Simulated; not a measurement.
**WO3 at a changed volume: ¹⁷O NMR of the central transition**

Cell: an entry of the Crystallography Open Database (COD), relaxed with PBE at fixed cell and then changed (volume scaled by 0.98, ions relaxed).

```cif
data_WO3
_symmetry_space_group_name_H-M 'P4/nmm:1'
_symmetry_Int_Tables_number 129
_cell_length_a 5.5207
_cell_length_b 5.5207
_cell_length_c 3.7199
_cell_angle_alpha 90.000
_cell_angle_beta 90.000
_cell_angle_gamma 90.000
loop_
_atom_site_label
_atom_site_type_symbol
_atom_site_symmetry_multiplicity
_atom_site_Wyckoff_symbol
_atom_site_fract_x
_atom_site_fract_y
_atom_site_fract_z
W W 2 c 0.5000 0.0000 0.9993
O3 O 2 c 0.5000 0.0000 0.4998
O5 O 4 d 0.2500 0.7500 0.0000
```

One atom of each set is listed.

Computed with an electronic-structure code: DFT, PBE, plane waves and PAW, scalar-relativistic, 420 eV cutoff, Γ-centred 6×6×8 k-points, Fermi–Dirac smearing 0.02 eV.

¹⁷O has I = 5/2 and Q = -25.58 mb (Pyykkö 2018); at 11.7 T its Larmor frequency is ν₀ = 67.6 MHz. Only the quadrupole interaction is simulated: positions count from each site's isotropic chemical shift, and J coupling is left out, as are shift anisotropy and dipolar coupling, which fast spinning averages.

**Question.** What does the ¹⁷O spectrum (fast magic-angle spinning) show for each site?

**Answer.** 

```
site                first shell  C_Q (MHz)     η  P_Q (MHz)  δ_QIS (ppm)  breadth (kHz)
  O3  2 W at 1.86 Å, angle 180°     -0.995  0.00      0.995        -1.30          0.188
  O5  2 W at 1.95 Å, angle 180°      -2.73  0.24       2.76        -10.0           1.54
```

δ_QIS = −(ν_Q²/30ν₀²)[I(I+1) − 3/4](1 + η²/3) × 10⁶ ppm with ν_Q = 3|C_Q|/[2I(2I−1)]; it falls as 1/B₀² in ppm, and the breadth as 1/B₀ in kHz.

An axis of threefold or higher order runs through O3, so V_zz lies along it and η is zero. At O5 V_zz points along the line of its two bonds (within 1°).

Without spin–orbit coupling the gradients at and beside W can be off by some per cent, at some sites by more. With a gap of 0.5 eV on this mesh, the gradients can still move by some per cent as the k-mesh gets denser. The database positions were far from equilibrium, so the relaxed structure may not be the compound's real one.

The relaxation (4 steps) took 20 s of wall time (20 s of CPU time) and 0.57 GiB at its peak, on 1 thread of Intel Xeon 6975P-C (Granite Rapids) (x86_64; 16 cores open to the job, memory cap 3.0 GiB, no GPU), a shared host with a load of 0.1 a core.
